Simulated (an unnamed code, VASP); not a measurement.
**Two plane-wave programs on Hg**

```
CELL_PARAMETERS angstrom
4.62250 0.00000 0.00000
-2.31125 4.00320 0.00000
0.00000 0.00000 5.24438
ATOMIC_POSITIONS crystal
Hg 0.22540 0.00000 0.33333
Hg 0.00000 0.22540 0.66667
Hg 0.77460 0.77460 0.00000
```

Alike in both runs: task relaxation of cell and atoms; functional PBEsol; k mesh 6 × 6 × 4; occupations gaussian, width 0.1 eV; no spin polarisation.

```csv
,VASP,unnamed code
version,VASP 6.6.1,unnamed code
potentials or method,"VASP PAW PBE potentials, release 64 (Hg)","scalar-relativistic, plane waves, PAW"
plane-wave cutoff (eV),600,420
valence electrons in the cell,36,60
```

```tsv
	VASP	unnamed code	unnamed code less VASP
gap on the k mesh at the Fermi level, each at its own relaxed structure (eV)	none	none	-
relaxed volume (Å³/atom)	25.71	25.49	-0.216
relaxed cell length with the largest relative difference (Å)	5.241	5.074	-0.1676
energy change over the relaxation (meV/atom)	-602	-582	+20.2
```

A gap of «none» marks a metal or a gap that the smearing closes. The two sets of potentials don't hold the same shells in valence.

Caveats: the volume moved by over 15 % (VASP); the PAW data sets were made with another functional, which shifts forces and pressure a little (VASP). The runs have no spin-orbit coupling, so splittings on Hg are missing.
